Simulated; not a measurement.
## Electron scattering at the Σ11 (332) boundary in bcc Ta with Ti (substitutional)

Aim: the relaxed structure and the specific resistance of the Σ11 (332) boundary in bcc Ta with Ti (substitutional).

Program: an electronic-structure code. Level of theory: plane-wave DFT, PBE, PAW files; relaxation of a bicrystal slab with its lowest layers held; PAW set soft_1, in the first sound run; inputs show where later runs differ. Results are calculated unless marked as measured.

## 1. Set-up

The cell holds 27 atoms: 26 Ta and 1 Ti. Its edges and angles: a = 4.671 Å, b = 5.477 Å, c = 30.011 Å, α = 90.0°, β = 90.0°, γ = 90.0°. It derives from Ta. built on the (3 3 2) plane; 2 overlapping atoms removed and the grains opened by 0 Å. Vacuum lies along c.

## 2. Relaxing the bicrystal

The boundary is built by mirroring the lower grain in the boundary plane and removing any atoms that overlap; then the Ti is put in at the boundary. A thin bicrystal slab is relaxed first, with the lowest layers held and the upper grain free to shift and open.

Contents of input.yaml:

```yaml
crystal:
  lattice:
    - [4.6705251426, 0.0, 0.0]
    - [0.0, 5.4766761838, 0.0]
    - [0.0, 0.0, 30.0109202606]
  atoms:
    - { symbol: Ta, position: [0.0, 0.2727272727, 0.1666060206] }
    - { symbol: Ta, position: [0.5, 1.0, 0.1900677523] }
    - { symbol: Ta, position: [0.0, 0.7272727272, 0.2135294839] }
    - { symbol: Ta, position: [0.5, 0.4545454545, 0.2369912156] }
    - { symbol: Ta, position: [0.0, 0.1818181818, 0.2604529472] }
    - { symbol: Ta, position: [0.5, 0.9090909091, 0.2839146789] }
    - { symbol: Ta, position: [0.0, 0.6363636363, 0.3073764105] }
    - { symbol: Ta, position: [0.5, 0.3636363636, 0.3308381422] }
    - { symbol: Ta, position: [0.0, 0.0909090909, 0.3542998738] }
    - { symbol: Ta, position: [0.5, 0.8181818182, 0.3777616055] }
    - { symbol: Ta, position: [0.0, 0.5454545454, 0.4012233372] }
    - { symbol: Ta, position: [0.5, 0.2727272727, 0.4246850688] }
    - { symbol: Ti, position: [0.0, 0.0, 0.4481468005] }
    - { symbol: Ta, position: [0.0, 0.5454545454, 0.4950702638] }
    - { symbol: Ta, position: [0.5, 0.8181818182, 0.5185319954] }
    - { symbol: Ta, position: [0.0, 0.0909090909, 0.5419937271] }
    - { symbol: Ta, position: [0.5, 0.3636363636, 0.5654554587] }
    - { symbol: Ta, position: [0.0, 0.6363636363, 0.5889171904] }
    - { symbol: Ta, position: [0.5, 0.9090909091, 0.612378922] }
    - { symbol: Ta, position: [0.0, 0.1818181818, 0.6358406537] }
    - { symbol: Ta, position: [0.5, 0.4545454545, 0.6593023853] }
    - { symbol: Ta, position: [0.0, 0.7272727272, 0.682764117] }
    - { symbol: Ta, position: [0.5, 1.0, 0.7062258486] }
    - { symbol: Ta, position: [0.0, 0.2727272727, 0.7296875803] }
    - { symbol: Ta, position: [0.5, 0.5454545454, 0.7531493119] }
    - { symbol: Ta, position: [0.0, 0.8181818181, 0.7766110436] }
    - { symbol: Ta, position: [0.5, 0.0909090909, 0.8000727752] }
kpoints:
  mp_grid: { grid: [5, 5, 1] }
hamiltonian:
  xc: pbe
  pseudopotentials: { kind: paw, paw: { folder: soft_1 } }
scf:
  occupations: { method: fermi_dirac, width: 0.1 }
relax:
  f_tol: 0.03
  max_steps: 80
  constraints: [{ sites: [0, 1, 2, 3, 4] }]
```

On the command line:

```
$ dft run input.yaml --threads 4 --pin off --max-ram 15360MiB --backend cpu --events-out ev --progress --plain --runs-dir out
```

Numbers of over 12 decimals in the logs are rounded to 6 here.

Log:

```text
Engine: dft, aarch64-unknown-linux-gnu
Pseudopotentials: kind: paw
Pseudopotential: Ta, paw, valence charge 13, recommended cutoff 420 eV (normal), soft_1/Ta.paw
Pseudopotential: Ti, paw, valence charge 12, recommended cutoff 420 eV (normal), soft_1/Ti.paw
Functional definition: PBE
  parameter kappa = 0.804
  parameter beta = 0.066725
  exchange = pbe_x(kappa = kappa, mu = beta*pi^2/3)
  correlation = pbe_c(beta = beta)
Crystal: 27 atoms, lattice volume = 767.648 Å³
Basis set: ecut = 420 eV, 14945 PW (Γ), exchange–correlation on 64×80×432 points (8 copies of the dense FFT grid, shifted against one another)
Bands: 210, of which v1, the nominal top of the filled ones, is band 175 counted from 1 (174 counted from 0)
Symmetry: 2 space group operations
Space group: Pm (ITA 6), of the structure as read, at distance tolerance 9.2e-5 Å
k-points: 9 of 25 (time reversal used)
Non-local potential: Ta, projectors of the file, l = 0: 3, l = 1: 2, l = 2: 2, l = 3: 1
Non-local potential: Ti, projectors of the file, l = 0: 3, l = 1: 2, l = 2: 3, l = 3: 1
PAW form: soft (Blöchl's): semilocal exchange-correlation on the pseudo side does not see the compensation charge
PAW one-centre angular grid: Ta, 590 points (default); XC on 64 Gauss nodes
PAW one-centre angular grid: Ti, 590 points (default); XC on 64 Gauss nodes
Initial density: superposition of atomic densities (neutral atoms: chi_scale 0, normalization atom)
Initial wavefunctions: pseudopotential atomic-orbital guess
Functional: x = pbe(κ = 0.804, μ = 0.219515), c = pbe(β = 0.066725)
SCF iter   1: F=—  HF=-260767.906721 eV  |F-HF|=—  |Δ(HF+E_count)|=         —  Δρ=5.09e-2  dr2=3.96e2  ethr=3.10e-3  ⟨swp⟩=10.7  Hψ=9341  notcnv=0
preconditioner: auto → LDOS  [metal: Δε(μ)=0.024 eV  Ē_g=4.073 eV  σ=0.100 eV  W_gap=0.06  n_scr=176 (ndim 8)  ℏωp=15.5 eV  f_vac=0.277  D(μ)=26.47/eV (n_scr^D=192)  β→1.0]
SCF iter   2: F=—  HF=-260761.226179 eV  |F-HF|=—  |Δ(HF+E_count)|=    6.68e0  Δρ=4.81e-2  dr2=4.13e2  ethr=3.10e-3  ⟨swp⟩=14.9  Hψ=11869  notcnv=0  defer=21
SCF iter   3: F=—  HF=-260752.286074 eV  |F-HF|=—  |Δ(HF+E_count)|=    8.94e0  Δρ=1.16e-2  dr2=1.14e1  ethr=3.10e-3  ⟨swp⟩=11.9  Hψ=7412  notcnv=0  defer=5
SCF iter   4: F=—  HF=-260751.772971 eV  |F-HF|=—  |Δ(HF+E_count)|=   5.13e-1  Δρ=3.91e-3  dr2=5.19e-1  ethr=3.10e-3  ⟨swp⟩=2.9  Hψ=2312  notcnv=0  defer=3
SCF iter   5: F=—  HF=-260751.735107 eV  |F-HF|=—  |Δ(HF+E_count)|=   3.79e-2  Δρ=1.57e-3  dr2=1.47e-1  ethr=1.48e-4  ⟨swp⟩=5.7  Hψ=3402  notcnv=0  defer=8
SCF iter   6: F=—  HF=-260751.732746 eV  |F-HF|=—  |Δ(HF+E_count)|=   2.36e-3  Δρ=5.75e-4  dr2=2.45e-2  ethr=4.21e-5  ⟨swp⟩=4.0  Hψ=2475  notcnv=0  defer=4
SCF iter   7: F=—  HF=-260751.732559 eV  |F-HF|=—  |Δ(HF+E_count)|=   1.87e-4  Δρ=1.35e-4  dr2=3.01e-4  ethr=6.99e-6  ⟨swp⟩=2.4  Hψ=2390  notcnv=0  defer=2
SCF iter   8: F=—  HF=-260751.733354 eV  |F-HF|=—  |Δ(HF+E_count)|=   7.96e-4  Δρ=4.19e-5  dr2=3.57e-5  ethr=8.61e-8  ⟨swp⟩=2.4  Hψ=3363  notcnv=0
SCF iter   9: F=-260751.733353 eV  HF=-260751.733359 eV  |F-HF|=5.80e-6  |Δ(HF+E_count)|=   4.95e-6  Δρ=1.56e-5  dr2=9.07e-6  ethr=6.43e-9  ⟨swp⟩=4.8  Hψ=6056  notcnv=0
SCF 1 converged in 9 iterations: F = -260751.733353 eV  dr2 = 9.07e-6
  greatest PAW one-centre occupation: 0.999 electrons in one spin orbital (limit 2), on the Ta atom at site 20 (counted from 0), in its partial waves of l = 0
relax step   1: F+E_penalty+E_count = -260751.73335329 eV  Δ(F+E_penalty+E_count) = +0.000e0 eV  max|allowed force component| = 1.870e0 eV/Å  Δτ_max = 0.0000 Å  (9 SCF iters, dr2 threshold 2.25e-5 eV, accepted)
Initial density: handed on by an earlier stage of this run
Initial wavefunctions: those handed on with the density
iter 1 solved again at ethr=2.08e-3 eV; its pass at ethr=3.10e-3 eV (dr2=7.27e0 eV) is discarded
SCF iter   1: F=—  HF=-260752.922539 eV  |F-HF|=—  |Δ(HF+E_count)|=         —  Δρ=1.08e-2  dr2=7.72e0  ethr=2.08e-3  ⟨swp⟩=1.6  Hψ=6259  notcnv=0  defer=2
preconditioner: auto → LDOS  [metal: Δε(μ)=0.020 eV  Ē_g=3.533 eV  σ=0.100 eV  W_gap=0.05  n_scr=176 (ndim 8)  ℏωp=15.5 eV  f_vac=0.286  D(μ)=36.81/eV (n_scr^D=340)  β→1.0]
SCF iter   2: F=—  HF=-260752.626521 eV  |F-HF|=—  |Δ(HF+E_count)|=   2.96e-1  Δρ=4.30e-3  dr2=5.99e-1  ethr=2.08e-3  ⟨swp⟩=3.1  Hψ=2445  notcnv=0  defer=3
SCF iter   3: F=—  HF=-260752.592093 eV  |F-HF|=—  |Δ(HF+E_count)|=   3.44e-2  Δρ=1.69e-3  dr2=7.71e-2  ethr=1.71e-4  ⟨swp⟩=2.9  Hψ=3562  notcnv=0  defer=4
SCF iter   4: F=—  HF=-260752.581103 eV  |F-HF|=—  |Δ(HF+E_count)|=   1.10e-2  Δρ=3.75e-4  dr2=4.73e-3  ethr=2.20e-5  ⟨swp⟩=2.3  Hψ=3360  notcnv=0  defer=3
SCF iter   5: F=—  HF=-260752.581051 eV  |F-HF|=—  |Δ(HF+E_count)|=   5.17e-5  Δρ=1.13e-4  dr2=2.05e-4  ethr=1.35e-6  ⟨swp⟩=2.0  Hψ=2649  notcnv=0  defer=3
SCF iter   6: F=-260752.581080 eV  HF=-260752.581099 eV  |F-HF|=1.89e-5  |Δ(HF+E_count)|=   4.81e-5  Δρ=4.16e-5  dr2=4.22e-5  ethr=2.86e-8  ⟨swp⟩=3.0  Hψ=7440  notcnv=0
SCF 2 converged in 6 iterations: F = -260752.581080 eV  dr2 = 4.22e-5
  greatest PAW one-centre occupation: 0.999 electrons in one spin orbital (limit 2), on the Ta atom at site 4 (counted from 0), in its partial waves of l = 0
relax step   2: F+E_penalty+E_count = -260752.58108025 eV  Δ(F+E_penalty+E_count) = -8.477e-1 eV  max|allowed force component| = 8.725e-1 eV/Å  Δτ_max = 0.1949 Å  (6 SCF iters, dr2 threshold 1.00e-4 eV, accepted)
iter 1 solved again at ethr=2.45e-3 eV; its pass at ethr=3.10e-3 eV (dr2=8.59e0 eV) is discarded
SCF iter   1: F=—  HF=-260753.269957 eV  |F-HF|=—  |Δ(HF+E_count)|=         —  Δρ=1.01e-2  dr2=9.29e0  ethr=2.45e-3  ⟨swp⟩=1.6  Hψ=5992  notcnv=0  defer=1
preconditioner: auto → LDOS  [metal: Δε(μ)=0.015 eV  Ē_g=3.531 eV  σ=0.100 eV  W_gap=0.04  n_scr=176 (ndim 8)  ℏωp=15.5 eV  f_vac=0.289  D(μ)=36.16/eV (n_scr^D=318)  β→1.0]
SCF iter   2: F=—  HF=-260753.056375 eV  |F-HF|=—  |Δ(HF+E_count)|=   2.14e-1  Δρ=3.12e-3  dr2=1.86e-1  ethr=2.45e-3  ⟨swp⟩=2.3  Hψ=1937  notcnv=0  defer=2
SCF iter   3: F=—  HF=-260753.049672 eV  |F-HF|=—  |Δ(HF+E_count)|=   6.70e-3  Δρ=1.83e-3  dr2=8.73e-2  ethr=5.30e-5  ⟨swp⟩=3.0  Hψ=3599  notcnv=0  defer=1
SCF iter   4: F=—  HF=-260753.033080 eV  |F-HF|=—  |Δ(HF+E_count)|=   1.66e-2  Δρ=3.13e-4  dr2=1.63e-3  ethr=2.49e-5  ⟨swp⟩=2.0  Hψ=3247  notcnv=0  defer=1
SCF iter   5: F=—  HF=-260753.033679 eV  |F-HF|=—  |Δ(HF+E_count)|=   5.99e-4  Δρ=1.00e-4  dr2=2.10e-4  ethr=4.67e-7  ⟨swp⟩=3.0  Hψ=3320  notcnv=0  defer=1
SCF iter   6: F=-260753.033671 eV  HF=-260753.033681 eV  |F-HF|=1.02e-5  |Δ(HF+E_count)|=   2.25e-6  Δρ=2.89e-5  dr2=2.25e-5  ethr=1.36e-8  ⟨swp⟩=3.0  Hψ=7346  notcnv=0
SCF 3 converged in 6 iterations: F = -260753.033671 eV  dr2 = 2.25e-5
  greatest PAW one-centre occupation: 0.999 electrons in one spin orbital (limit 2), on the Ta atom at site 13 (counted from 0), in its partial waves of l = 0
relax step   3: F+E_penalty+E_count = -260753.03367073 eV  Δ(F+E_penalty+E_count) = -4.526e-1 eV  max|allowed force component| = 7.187e-1 eV/Å  Δτ_max = 0.1950 Å  (6 SCF iters, dr2 threshold 4.76e-5 eV, accepted)
[...]
relax step   4: F+E_penalty+E_count = -260753.31606861 eV  Δ(F+E_penalty+E_count) = -2.824e-1 eV  max|allowed force component| = 2.511e-1 eV/Å  Δτ_max = 0.1951 Å  (6 SCF iters, dr2 threshold 1.00e-4 eV, accepted)
[...]
relax step   5: F+E_penalty+E_count = -260753.44834763 eV  Δ(F+E_penalty+E_count) = -1.323e-1 eV  max|allowed force component| = 5.176e-1 eV/Å  Δτ_max = 0.1560 Å  (8 SCF iters, dr2 threshold 7.70e-6 eV, accepted)
[...]
relax step   6: F+E_penalty+E_count = -260753.56128103 eV  Δ(F+E_penalty+E_count) = -1.129e-1 eV  max|allowed force component| = 2.325e-1 eV/Å  Δτ_max = 0.1919 Å  (7 SCF iters, dr2 threshold 3.27e-5 eV, accepted)
[...]
relax step   7: F+E_penalty+E_count = -260753.57620159 eV  Δ(F+E_penalty+E_count) = -1.492e-2 eV  max|allowed force component| = 1.468e-1 eV/Å  Δτ_max = 0.1016 Å  (6 SCF iters, dr2 threshold 1.09e-5 eV, accepted)
[...]
relax step   8: F+E_penalty+E_count = -260753.58238810 eV  Δ(F+E_penalty+E_count) = -6.187e-3 eV  max|allowed force component| = 3.740e-2 eV/Å  Δτ_max = 0.0226 Å  (5 SCF iters, dr2 threshold 4.35e-6 eV, accepted)
SCF iter   1: F=—  HF=-260753.582384 eV  |F-HF|=—  |Δ(HF+E_count)|=         —  Δρ=4.14e-4  dr2=1.60e-2  ethr=9.62e-6  ⟨swp⟩=2.0  Hψ=2965  notcnv=0  defer=1
preconditioner: auto → LDOS  [metal: Δε(μ)=0.011 eV  Ē_g=3.613 eV  σ=0.100 eV  W_gap=0.03  n_scr=176 (ndim 8)  ℏωp=15.5 eV  f_vac=0.305  D(μ)=33.54/eV (n_scr^D=286)  β→1.0]
SCF iter   2: F=—  HF=-260753.581989 eV  |F-HF|=—  |Δ(HF+E_count)|=   3.95e-4  Δρ=1.51e-4  dr2=3.72e-4  ethr=4.56e-6  ⟨swp⟩=1.0  Hψ=2178  notcnv=0  defer=1
SCF iter   3: F=—  HF=-260753.581979 eV  |F-HF|=—  |Δ(HF+E_count)|=   1.02e-5  Δρ=6.96e-5  dr2=1.10e-4  ethr=1.06e-7  ⟨swp⟩=2.0  Hψ=3311  notcnv=0  defer=1
SCF iter   4: F=—  HF=-260753.581964 eV  |F-HF|=—  |Δ(HF+E_count)|=   1.52e-5  Δρ=2.04e-5  dr2=9.11e-6  ethr=3.14e-8  ⟨swp⟩=2.0  Hψ=2698  notcnv=0  defer=1
SCF iter   5: F=—  HF=-260753.582731 eV  |F-HF|=—  |Δ(HF+E_count)|=   7.67e-4  Δρ=5.23e-6  dr2=7.87e-7  ethr=2.60e-9  ⟨swp⟩=2.0  Hψ=2676  notcnv=0  defer=1
SCF iter   6: F=-260753.582731 eV  HF=-260753.582731 eV  |F-HF|=1.23e-8  |Δ(HF+E_count)|=   3.92e-8  Δρ=1.34e-6  dr2=3.65e-8  ethr=2.86e-11  ⟨swp⟩=5.0  Hψ=6983  notcnv=0
SCF 9 converged in 6 iterations: F = -260753.582731 eV  dr2 = 3.65e-8
relax step   9: F+E_penalty+E_count = -260753.58273080 eV  Δ(F+E_penalty+E_count) = -3.427e-4 eV  max|allowed force component| = 1.122e-2 eV/Å  Δτ_max = 0.0077 Å  (6 SCF iters, accepted)
SCF converged after 6 iterations
Free energy (F): -260753.582731 eV
Harris-Foulkes:  -260753.582731 eV  (|F-HF|=1.23e-8)
Internal energy: -260752.470793 eV  (E = F + TS)
E sigma→0 (E₀):  -260753.026762 eV
Entropy (-TS):   -1.111938 eV (-41.183 meV/atom)
Fermi energy:    10.357969 eV
--- Per-component energies (eV) ---
  E_band       = -5725.189542
  E_kinetic    = 10491.627588
  E_local      = -294147.462132  (includes V_loc(G=0)·N_el)
  E_nonlocal   = -225.141592
  E_hartree    = 143603.720241
  E_xc         = -8453.911874
  E_vxc        = -6200.296629  (∫ρ·V_xc dr)
  E_paw        = -216961.142161  (= ΣΔE_a)
  E_vpaw       = -2851.355662  (= ΣTr[D̂ρ^β])
  E_aug_tail   = 0.002363  (compensation charges beyond the density's cutoff)
  E_ewald      = 104939.836774
  E_smearing   = -1.111938  (= −TS)
  E_closure    = -0.000000  (closes the sum)
  Σ components = -260753.582731   (vs F -260753.582731, Δ=0.00e0)
--- Forces (eV/Å), atoms counted from 1 ---
  atom   1  Ta     0.00000000    -0.24712752     1.87517298
  atom   2  Ta     0.00000000    -0.04142531     0.38037441
  atom   3  Ta    -0.00000000     0.57964251    -0.37889270
  atom   4  Ta    -0.00000000    -0.49935193    -1.03685635
  atom   5  Ta    -0.00000000     0.21423956    -0.83218179
  atom   6  Ta     0.00000000    -0.00033909     0.00361123
  atom   7  Ta     0.00000000     0.00079207     0.00051411
  atom   8  Ta     0.00000000    -0.00246941    -0.00162397
  atom   9  Ta    -0.00000000     0.00240281    -0.00541845
  atom  10  Ta     0.00000000     0.00105158    -0.00651381
  atom  11  Ta    -0.00000000    -0.00318259    -0.00298095
  atom  12  Ta     0.00000000     0.00498790    -0.00717744
  atom  13  Ti    -0.00000000     0.00278532     0.00473033
  atom  14  Ta    -0.00000000    -0.00700708     0.00518418
  atom  15  Ta     0.00000000     0.00134458     0.00560503
  atom  16  Ta    -0.00000000     0.00289096    -0.00042779
  atom  17  Ta     0.00000000    -0.00513148     0.00102831
  atom  18  Ta     0.00000000     0.00147235    -0.00719864
  atom  19  Ta    -0.00000000     0.00205618    -0.00847134
  atom  20  Ta     0.00000000    -0.00486234    -0.00367062
  atom  21  Ta     0.00000000    -0.01122011    -0.00128171
  atom  22  Ta     0.00000000     0.00801409     0.00088060
  atom  23  Ta     0.00000000     0.00600244     0.00557415
  atom  24  Ta    -0.00000000     0.00078206     0.00197254
  atom  25  Ta     0.00000000    -0.00588211     0.00959147
  atom  26  Ta    -0.00000000    -0.00033376     0.00552117
  atom  27  Ta     0.00000000    -0.00018693    -0.00704529
  max |Σ_I F_I| component: 5.52e-5 eV/Å
--- Relaxed structure (9 steps of the walk, 9 accepted, 0 SCFs on fresh bases) ---
  F+E_penalty+E_count = -260753.58273080 eV   max|allowed force component| = 1.122e-2 eV/Å
  atoms:
    - { symbol: Ta, position: [0.0, 0.272727, 0.166606] }
    - { symbol: Ta, position: [0.500000, 1.0, 0.190068] }
    - { symbol: Ta, position: [0.0, 0.727273, 0.213529] }
    - { symbol: Ta, position: [0.500000, 0.454545, 0.236991] }
    - { symbol: Ta, position: [0.0, 0.181818, 0.260453] }
    - { symbol: Ta, position: [0.500000, 0.912156, 0.283440] }
    - { symbol: Ta, position: [-1.2708971000034858e-18, 0.635198, 0.305595] }
    - { symbol: Ta, position: [0.500000, 0.366076, 0.332806] }
    - { symbol: Ta, position: [-1.3869263798729646e-18, 0.085739, 0.352356] }
    - { symbol: Ta, position: [0.500000, 0.828692, 0.383535] }
    - { symbol: Ta, position: [-4.233286836757733e-18, 0.538362, 0.395289] }
    - { symbol: Ta, position: [0.500000, 0.291923, 0.438225] }
    - { symbol: Ti, position: [-6.24577282878088e-18, 0.000576224, 0.439392] }
    - { symbol: Ta, position: [-8.726266026031506e-18, 0.524653, 0.482838] }
    - { symbol: Ta, position: [0.500000, 0.818409, 0.492311] }
    - { symbol: Ta, position: [-1.1520782981158893e-17, 0.075872, 0.525844] }
    - { symbol: Ta, position: [0.500000, 0.356927, 0.545186] }
    - { symbol: Ta, position: [-1.2118004212468366e-17, 0.625218, 0.571931] }
    - { symbol: Ta, position: [0.500000, 0.899770, 0.593642] }
    - { symbol: Ta, position: [-1.2403739629826688e-17, 0.171684, 0.618453] }
    - { symbol: Ta, position: [0.500000, 0.443599, 0.641025] }
    - { symbol: Ta, position: [-1.255504379014671e-17, 0.714711, 0.665165] }
    - { symbol: Ta, position: [0.500000, 0.990556, 0.686657] }
    - { symbol: Ta, position: [-9.685785213687333e-18, 0.254243, 0.716110] }
    - { symbol: Ta, position: [0.500000, 0.548268, 0.734492] }
    - { symbol: Ta, position: [-1.410730456464802e-17, 0.791183, 0.756836] }
    - { symbol: Ta, position: [0.500000, 0.074148, 0.773031] }
```

The job ended after 8.2 min (4 threads of Arm Neoverse V1, shared host; peak memory 3.3 GiB; 32 min of CPU time).

The steps of the relaxation:

| step | energy less that of the first step (eV) | largest force component (eV/Å) |
| --- | --- | --- |
| 1 | 0.0000 | 1.8700 |
| 2 | -0.8477 | 0.8725 |
| 3 | -1.3003 | 0.7187 |
| 4 | -1.5827 | 0.2511 |
| 5 | -1.7150 | 0.5176 |
| 6 | -1.8279 | 0.2325 |
| 7 | -1.8428 | 0.1468 |
| 8 | -1.8490 | 0.0374 |
| 9 | -1.8494 | 0.0112 |

The run keeps the 2 symmetry operations that it works with, so distortions that break them were not tested.

The atoms that moved most (Å):

| atom | dx | dy | dz | length |
| --- | --- | --- | --- | --- |
| Ta27 | 0.000 | -0.092 | -0.812 | 0.817 |
| Ta15 | 0.000 | 0.001 | -0.787 | 0.787 |
| Ta26 | 0.000 | -0.148 | -0.593 | 0.612 |
| Ta17 | 0.000 | -0.037 | -0.608 | 0.609 |
| Ta23 | 0.000 | -0.052 | -0.587 | 0.590 |
| Ta19 | 0.000 | -0.051 | -0.562 | 0.565 |
| Ta25 | 0.000 | 0.015 | -0.560 | 0.560 |
| Ta21 | 0.000 | -0.060 | -0.549 | 0.552 |

This step gave:

```
free energy             : -260753.5827 eV
energy at zero smearing : -260753.0268 eV
Fermi energy            : 10.36 eV
```

The largest force component on a free atom ends at 0.011 eV/Å, under the tolerance of 0.03, after 9 steps.

(Continued in part 2 of 2.)

[Logs are printed without paths, hosts, clocks, repeated set-up lines and the standing remarks that a program may print on its own settings, such as how far it seeks lower states.]

[Hosts, paths, dates, database ids (printed as entryN), source tags and the programs' standing remarks are cut or masked in the printed files.]
